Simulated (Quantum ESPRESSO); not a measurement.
# NaTiO2 (R-3m) in Quantum ESPRESSO: a series of runs, part 2 of 2

Quantum ESPRESSO 7.5.

### 3 Single point, LDA+U, collinear spin, ferromagnetic start

Contents of pw.in:

```
&CONTROL
  calculation = 'scf'
  prefix = 'pwscf'
  outdir = './tmp'
  pseudo_dir = './pseudo'
  tprnfor = .true.
  disk_io = 'nowf'
/
&SYSTEM
  ibrav = 0
  nat = 4
  ntyp = 3
  ecutwfc = 45
  ecutrho = 360
  nbnd = 27
  occupations = 'smearing'
  smearing = 'gaussian'
  degauss = 0.00367493
  nspin = 2
  starting_magnetization(1) = 0
  starting_magnetization(2) = 0.0833
  starting_magnetization(3) = 0
  nosym = .true.
/
&ELECTRONS
  conv_thr = 1d-06
  electron_maxstep = 100
  mixing_beta = 0.3
  mixing_ndim = 12
  startingpot = 'file'
  mixing_fixed_ns = 8
/
ATOMIC_SPECIES
Na    22.9898 na_lda_v1.5.uspp.F.UPF
Ti    47.8670 ti_lda_v1.4.uspp.F.UPF
O     15.9990 o_lda_v1.2.uspp.F.UPF
CELL_PARAMETERS angstrom
   1.5295050700    0.8830601600    5.5526870600
  -1.5295050700    0.8830601600    5.5526870600
   0.0000000000   -1.7661203300    5.5526870600
ATOMIC_POSITIONS crystal
Na     0.5000000000    0.5000000000    0.5000000000
Ti     0.0000000000    0.0000000000    0.0000000000
O      0.2667000000    0.2667000000    0.2667000000
O      0.7333000000    0.7333000000    0.7333000000
K_POINTS automatic
3 3 3 0 0 0
HUBBARD {ortho-atomic}
U Ti-3d 4.0
```

Contents of start.in:

```
&CONTROL
  calculation = 'scf'
  prefix = 'pwscf'
  outdir = './tmp'
  pseudo_dir = './pseudo'
  disk_io = 'nowf'
/
&SYSTEM
  ibrav = 0
  nat = 4
  ntyp = 3
  ecutwfc = 45
  ecutrho = 360
  nbnd = 27
  occupations = 'smearing'
  smearing = 'gaussian'
  degauss = 0.00367493
  nspin = 2
  starting_magnetization(1) = 0
  starting_magnetization(2) = 0.0833
  starting_magnetization(3) = 0
  nosym = .true.
/
&ELECTRONS
  conv_thr = 1d-06
  electron_maxstep = 1
  mixing_beta = 0.3
  mixing_ndim = 12
  scf_must_converge = .false.
/
ATOMIC_SPECIES
Na    22.9898 na_lda_v1.5.uspp.F.UPF
Ti    47.8670 ti_lda_v1.4.uspp.F.UPF
O     15.9990 o_lda_v1.2.uspp.F.UPF
CELL_PARAMETERS angstrom
   1.5295050700    0.8830601600    5.5526870600
  -1.5295050700    0.8830601600    5.5526870600
   0.0000000000   -1.7661203300    5.5526870600
ATOMIC_POSITIONS crystal
Na     0.5000000000    0.5000000000    0.5000000000
Ti     0.0000000000    0.0000000000    0.0000000000
O      0.2667000000    0.2667000000    0.2667000000
O      0.7333000000    0.7333000000    0.7333000000
K_POINTS automatic
3 3 3 0 0 0
HUBBARD {ortho-atomic}
U Ti-3d 4.0
```

Contents of occup.txt:

```
 0.0000  0.0000  0.0000  0.0000  0.0000
 0.0000  0.0000  0.0000  0.0000  0.0000
 0.0000  0.0000  0.0000  0.0000  0.0000
 0.0000  0.0000  0.0000  0.0000  0.0000
 0.0000  0.0000  0.0000  0.0000  0.0000
 0.0000  0.0000  0.0000  0.0000  0.0000
 0.0000  0.0000  0.0000  0.0000  0.0000
 0.0000  0.0000  0.0000  0.0000  0.0000
 0.0000  0.0000  0.0000  0.0000  0.0000
 0.0000  0.0000  0.0000  0.0000  0.0000
 0.0675 -0.1565  0.1655 -0.0977  0.0384
-0.1565  0.3632 -0.3840  0.2267 -0.0891
 0.1655 -0.3840  0.4060 -0.2397  0.0942
-0.0977  0.2267 -0.2397  0.1415 -0.0556
 0.0384 -0.0891  0.0942 -0.0556  0.0218
 0.0000  0.0000  0.0000  0.0000  0.0000
 0.0000  0.0000  0.0000  0.0000  0.0000
 0.0000  0.0000  0.0000  0.0000  0.0000
 0.0000  0.0000  0.0000  0.0000  0.0000
 0.0000  0.0000  0.0000  0.0000  0.0000
 0.0000  0.0000  0.0000  0.0000  0.0000
 0.0000  0.0000  0.0000  0.0000  0.0000
 0.0000  0.0000  0.0000  0.0000  0.0000
 0.0000  0.0000  0.0000  0.0000  0.0000
 0.0000  0.0000  0.0000  0.0000  0.0000
 0.0000  0.0000  0.0000  0.0000  0.0000
 0.0000  0.0000  0.0000  0.0000  0.0000
 0.0000  0.0000  0.0000  0.0000  0.0000
 0.0000  0.0000  0.0000  0.0000  0.0000
 0.0000  0.0000  0.0000  0.0000  0.0000
 0.0000  0.0000  0.0000  0.0000  0.0000
 0.0000  0.0000  0.0000  0.0000  0.0000
 0.0000  0.0000  0.0000  0.0000  0.0000
 0.0000  0.0000  0.0000  0.0000  0.0000
 0.0000  0.0000  0.0000  0.0000  0.0000
 0.0000  0.0000  0.0000  0.0000  0.0000
 0.0000  0.0000  0.0000  0.0000  0.0000
 0.0000  0.0000  0.0000  0.0000  0.0000
 0.0000  0.0000  0.0000  0.0000  0.0000
 0.0000  0.0000  0.0000  0.0000  0.0000
```

Potentials or basis: GBRV 1.5 LDA.

Command:

```
$ OMP_NUM_THREADS=1 pw.x -in start.in > start.out
$ cp occup.txt tmp/pwscf.save/occup.txt
$ OMP_NUM_THREADS=1 pw.x -in pw.in > pw.out
```

Run time: 7.4 min. Hardware: 1 thread of Arm Neoverse V1, shared host; peak memory 0.21 GiB.

The run converged. Its results:

```yaml
Free_energy: -3798.6229 eV
Largest_force: 0.232 eV/Å
Band_gap_on_the_k_mesh: 1.38 eV, indirect (least direct gap 1.57 eV)
Net_moment: 1.00 μB per cell
Absolute_moment: 1.04 μB per cell
Site_moments: Na +0.00; Ti +0.73; O +0.01 μB
Valence_electrons_inside_the_program's_atomic_spheres: Na 8.03; Ti 8.91; O 5.70
```

Forces on the atoms (eV/Å):
```
Na   0.000  0.000  0.000
Ti   0.000  0.000  0.000
O    0.004  0.232  0.007
O   -0.004 -0.232 -0.007
```

Levels at points of the mesh, in eV from the valence-band top:
Spin up:
```tsv
k point	band 14	band 15	band 16	band 17	band 18	band 19	band 20	band 21
(0.00, 0.00, 0.00)	-3.04	-2.57	-2.52	-1.17	1.91	2.21	2.59	4.26
```
Spin down:
| k point | band 13 | band 14 | band 15 | band 16 | band 17 | band 18 | band 19 | band 20 |
| --- | --- | --- | --- | --- | --- | --- | --- | --- |
| (0.00, 0.00, 0.00) | -4.33 | -3.02 | -2.54 | -2.49 | 2.33 | 2.46 | 3.12 | 3.51 |

Eigenvalues of the final occupation matrices:
```
   site  spin  trace               eigenvalues
Ti 2 3d     1   1.54  0.08 0.09 0.20 0.21 0.96
Ti 2 3d     2   0.56  0.06 0.07 0.07 0.18 0.19
```

Caveat: the k mesh is coarse (spacing up to 0.80 Å⁻¹), so the values aren't converged; an odd mesh through Γ misses points on the zone boundary, where band edges often lie. The state reached can hang on the start; a lower one may exist.
